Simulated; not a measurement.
Computed with DFT PBE, scalar-relativistic, plane waves, PAW. Settings: cutoff 420 eV, Γ-centred meshes spaced at most about 0.3 Å⁻¹, and about 0.25 Å⁻¹ or finer for metals (2π included), Gaussian smearing. No spin polarisation.

Each guess is relaxed in cell and atoms at zero pressure, on a coarse mesh first where it starts far from rest and then on a converged one. The steps can't lower the symmetry of the start, but it can rise. Energies are static (0 K, no zero-point motion).

Two unrelaxed guesses for Hf2TaN2:

A.

```
CELL_PARAMETERS angstrom
2.10102 1.21302 5.18026
-2.10102 1.21302 5.18026
0.00000 -2.42605 5.18026
ATOMIC_POSITIONS crystal
Hf 0.58513 0.58513 0.58513
Hf 0.41487 0.41487 0.41487
Ta 0.00000 0.00000 0.00000
N 0.70234 0.70234 0.70234
N 0.29766 0.29766 0.29766
```

B.

```
CELL_PARAMETERS angstrom
-2.00433 2.00433 4.98325
2.00433 -2.00433 4.98325
2.00433 2.00433 -4.98325
ATOMIC_POSITIONS crystal
Hf 0.25000 0.75000 0.50000
Hf 0.75000 0.25000 0.50000
Ta 0.00000 0.00000 0.00000
N 0.38259 0.38259 0.00000
N 0.61741 0.61741 0.00000
```

Problem. Do they relax into the same structure? If not, which is lower?

Solution. No. A ends lower, by 278 meV/atom. A: R-3m at 15.8 Å³/atom → R-3m at 14.0 Å³/atom; B: I4/mmm at 16.0 Å³/atom → I4/mmm at 18.0 Å³/atom. Counting N atoms around Hf and Ta (those within 1.25 times the shortest such distance or 1.15 times the sum of covalent radii, 1.27 where that leaves under three), the end of A has Hf 3, Ta 6 and the end of B has Hf 4, Ta 2. End of A. Conventional cell: a = 3.129 Å, c = 24.737 Å. Hf has 3 N at 2.25 Å, 7 Hf at 3.05–3.13 Å and 3 Ta at 3.17 Å; around Ta lie 6 N at 2.20 Å, 6 Ta at 3.13 Å and 6 Hf at 3.17 Å; around N lie 3 Ta at 2.20 Å and 3 Hf at 2.25 Å. End of B. Conventional cell: a = 4.266 Å, c = 9.896 Å. Around Hf lie 4 N at 2.18 Å, 4 Hf at 3.02 Å and 4 Ta at 3.27 Å; around Ta lie 2 N at 2.03 Å and 8 Hf at 3.27 Å; N is surrounded by 1 Ta at 2.03 Å and 4 Hf at 2.18 Å.

Ends held by symmetry can be saddle points. These runs have no spin–orbit coupling, which can matter for Hf and Ta.
